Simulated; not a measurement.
The elements of this relaxed trial crystal are hidden behind letters.

```
lattice vectors (Å)
   4.9090    0.0000    0.0000
  -2.4545    4.2514    0.0000
   0.0000    0.0000    5.2604
fractional positions
X 0.0000 0.0000 0.0000
Z 0.3333 0.6667 0.0000
Z 0.3333 0.6667 0.5000
Z 0.6667 0.3333 0.5000
Z 0.6667 0.3333 0.0000
Z 0.0000 0.0000 0.5000
```

All numbers below come from an electronic-structure code, DFT PBE, scalar-relativistic, plane waves, PAW. The final run on the 6-atom cell used 420 eV, a Γ-centred 6×6×6 mesh, 0.10 eV smearing and collinear spin.

* Space group: P6/mmm (No. 191)
* Conventional cell: a = 4.909 Å, c = 5.260 Å
* Volume per atom: 18.30 Å³
* Density: 6.32 g/cm³
* Energy over the elements: +0.30 eV/atom
* Gap on the 6×6×6 mesh of the 6-atom cell: 0 eV (a metal)
* Net moment per atom: 0.57 μB

Energies are uncorrected and count from the elements' standard states at the same level.

Question: X is a d-block element of period 4 and Z is a p-block element of period 4. Which elements are they?

Answer: X = Mn, Z = Ge, so the formula is MnGe5. Density times volume gives a mean mass of 6.32 × 18.30/1.6605 = 69.7 u per atom, and this set has 69.7 u. Among the elements that the hints allow, noble gases aside, only these give it. Mn is surrounded by 2 Ge at 2.63 Å and 6 Ge at 2.83 Å; Ge on a site of symmetry -6m2 has 2 Ge at 2.63 Å, 3 Ge at 2.83 Å and 3 Mn at 2.83 Å; Ge on a second site of symmetry -6m2 has 2 Ge at 2.63 Å and 6 Ge at 2.83 Å; 1 more site not described.

Another magnetic order may lie lower. A structure relaxed within its symmetry needn't be a true minimum. Another cell of the same search, in I4/mcm, lies 166 meV/atom lower, so this cell isn't the stable form at this level.

Cost: 3 of the runs behind this (PBE cell relaxation; inputs of 6 to 12 atoms) needed 49 s to 16 min of wall time each, on one thread of Arm Neoverse V2. Launch command: `dft run input.yaml --threads 1 --pin off --max-ram 2560MiB --backend cpu --events-out ev --progress --plain --runs-dir out`. The hosts were shared, so the times are rough. The program was a development build.
